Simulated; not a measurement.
Structure search for InSe5

All numbers below come from DFT PBE, scalar-relativistic, plane waves, PAW. All cells share a 420 eV cutoff and Γ-centred k meshes spaced at most about 0.3 Å⁻¹ (about 0.25 or finer for metals, 2π included). No spin polarisation.

The zero of energy is the elements' standard structures at the same level; no fitted shifts are applied.

Temperature and zero-point effects are left out. The comparison covers the computed candidates alone. The k mesh leaves some 4 meV/atom of noise in the energy of each metallic cell. In P-62m, P4/mmm, P6/mmm, F-43m an odd number of electrons in the primitive cell allows no gap without spin; a larger cell or a magnetic state could open one. The reference form of Se is held partly by dispersion forces, which this level lacks.

Invented guesses were relaxed alike, and ends that match in structure were merged. ΔE counts from the first row. Coordination counts Se atoms around In (those within 1.25 times the shortest such distance or 1.15 times the sum of covalent radii, 1.27 where that leaves under three; the shortest distance is added where it exceeds 1.18 times the sum of covalent radii). The ends were matched against large subsets of the Crystallography Open Database and the Materials Project, so a missing match doesn't prove that a structure is unreported.

| # | reached from | type and space group | atoms | Å³/atom | coordination | ΔE (meV/atom) | gap on mesh (eV) | in databases |
| --- | --- | --- | --- | --- | --- | --- | --- | --- |
| 1 | Mg5Ag type (P-62m) | P-62m (No. 189) | 6 | 23.8 | In 6 | 0 | 0.00 | no match |
| 2 | random cell | P4/mmm (No. 123) | 6 | 28.1 | In 6 | 59 | 0.00 | no match |
| 3 | CeIr5 type (P6/mmm) | P6/mmm (No. 191) | 6 | 27.1 | In 18 from 4.0 Å | 59 | 0.00 | no match |
| 4 | CaAu5 type (F-43m) | F-43m (No. 216) | 6 | 23.6 | In 16 from 3.4 Å | 341 | 0.00 | no match |

The lowest: Space group P-62m (No. 189), hexagonal, a = 6.578 Å, c = 3.812 Å. In has 6 Se at 3.02 Å; Se on a site of symmetry -6 is surrounded by 6 Se at 2.85 Å; Se on a site of symmetry m2m is surrounded by 4 Se at 2.85 Å and 2 In at 3.02 Å. Its energy over the elements is +0.17 eV/atom. It can't be a ground state, since the elements alone are lower. An observed structure of this formula, if there is one, may be missing.

```yaml
crystal:
  lattice:
    - [6.57799, 0.00000, 0.00000]
    - [-3.28899, 5.69670, 0.00000]
    - [0.00000, 0.00000, 3.81224]
  atoms:
    - { symbol: In, position: [0.00000, 0.00000, 0.00000] }
    - { symbol: Se, position: [0.66667, 0.33333, 0.00000] }
    - { symbol: Se, position: [0.35580, 0.00000, 0.50000] }
    - { symbol: Se, position: [0.64419, 0.64419, 0.50000] }
    - { symbol: Se, position: [0.00000, 0.35580, 0.50000] }
    - { symbol: Se, position: [0.33333, 0.66667, 0.00000] }
```

The second: Space group P4/mmm (No. 123), tetragonal, a = 4.183 Å, c = 9.621 Å. Around In lie 6 Se at 2.96–3.03 Å; around Se on a site of symmetry mmm lie 4 Se at 2.75 Å and 4 Se at 2.96 Å; Se on a site of symmetry 4mm is surrounded by 4 Se at 2.75 Å and 1 In at 3.03 Å; Se on a site of symmetry 4/mmm is surrounded by 4 In at 2.96 Å. Counting Se atoms around In, the first and the second both have In 6. Cells relaxed within their symmetry can be saddle points. Some types were kept out of the candidates beforehand, so the set may lack a known form.
